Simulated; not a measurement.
**AgInS2: the band gap up the ladder of functionals**

One table from this session's results is given with a row withheld; the runs are named, their logs left out.

The runs shown are made with an electronic-structure code. PAW datasets, plane waves. Note: simulated data, non-magnetic, for a generated structure that need not be the stable one.

### Starting point

The cell was relaxed beforehand with r2SCAN.

It is tetragonal, I-42d (No. 122); a = 5.892 Å, c = 11.348 Å in the conventional setting, 24.62 Å³ an atom. Ag has 4 S at 2.56 Å; S has 2 In at 2.48 Å and 2 Ag at 2.56 Å; In has 4 S at 2.48 Å.

Coordinates:

Space group I-42d (No. 122). a = 5.892 Å, b = 5.892 Å, c = 11.348 Å, α = 90.00°, β = 90.00°, γ = 90.00°
```
atom  site  symmetry       x       y       z
  Ag    4a      -4..  0.0000  0.0000  0.0000
   S    8d       .2.  0.2617  0.2500  0.1250
  In    4b      -4..  0.5000  0.5000  0.0000
```

The first run:

Contents of input.yaml:

```yaml
crystal:
  lattice:
    - [-2.9460913972, 2.9460913972, 5.6739920538]
    - [2.9460913972, -2.9460913972, 5.6739920538]
    - [2.9460913972, 2.9460913972, -5.6739920538]
  atoms:
    - { symbol: Ag, position: [0.0, 0.0, 0.0] }
    - { symbol: S, position: [0.375, 0.3867012248, 0.5117012248] }
    - { symbol: Ag, position: [0.75, 0.25, 0.5] }
    - { symbol: S, position: [0.1367012248, 0.625, 0.0117012248] }
    - { symbol: In, position: [0.5, 0.5, 0.0] }
    - { symbol: S, position: [0.875, 0.8632987752, 0.4882987752] }
    - { symbol: In, position: [0.25, 0.75, 0.5] }
    - { symbol: S, position: [0.6132987752, 0.125, -0.0117012248] }
kpoints:
  mp_grid: { grid: [6, 6, 6] }
  band_path:
    path:
      - [[0.0, 0.0, 0.0], [-1.558293457156e-17, 1.558293457156e-17, 0.5], [0.25, 0.25, 0.25], [4.113534100587e-17, 0.5, -4.113534100587e-17], [0.0, 0.0, 0.0], [0.5, 0.5, -0.5], [0.3173992391607, 0.6826007608393, -0.3173992391607]]
      - [[-0.3173992391607, 0.3173992391607, 0.3173992391607], [0.0, 0.0, 0.0]]
      - [[-1.558293457156e-17, 1.558293457156e-17, 0.5], [-0.1347984783214, 0.1347984783214, 0.5]]
      - [[0.5, 0.5, -0.1347984783214], [0.5, 0.5, -0.5]]
    npoints: 10
hamiltonian:
  xc: pbe
scf:
  occupations: { method: fermi_dirac, width: 0.02 }
  n_extra_bands: 6
output:
  forces: true
  stress: true
  eigenvalues: true
  write_density: true
  write_potential: true
  elf: true
  volumetric_format: npy
```

Run with:

```bash
$ dft run input.yaml --threads 1 --pin off --max-ram 29491MiB --backend cpu --events-out ev --progress --plain --runs-dir out
```

Among the steps run: PBE band path; r2SCAN at the same geometry; HSE06; PBE+SOC at the same geometry.

One of the session's tables, all rows but one given; the rest of the session is left out.

| level | gap (eV) |
| --- | --- |
| PBE | 0.42 |
| r2SCAN | ? |
| HSE06 | 1.47 |
| PBE+SOC | 0.41 |

Estimate the missing values for r2SCAN.

**Answer.** gap (eV): 0.82. In the column «gap (eV)» it lies between PBE (0.42) and HSE06 (1.47).

Meshes: PBE 6×6×6, r2SCAN 6×6×6, HSE06 4×4×4, PBE+SOC 6×6×6

What this shows: The gap runs from 0.41 eV (PBE+SOC) to 1.47 eV (HSE06). PBE reaches 29 % of the HSE06 value, and r2SCAN 56 %.

Limits of these values: Warnings in the runs' records: stress scf threshold loose, stress exchange threshold loose.

Time and hardware: 4 timed runs behind this (inputs of 8 atoms) needed 42 s to 3.3 min of wall time each, on one thread of AMD EPYC 7R13 (Zen 3), plus one NVIDIA H100 GPU for 2 of the runs. Among them: r2SCAN single point, 57 s on one thread; PBE band structure, 62 s on one thread; HSE06 single point, 3.3 min on one NVIDIA H100 GPU, with one thread. Each time covers all that its run computed. The hosts were shared, so the times are rough. The program was a development build.
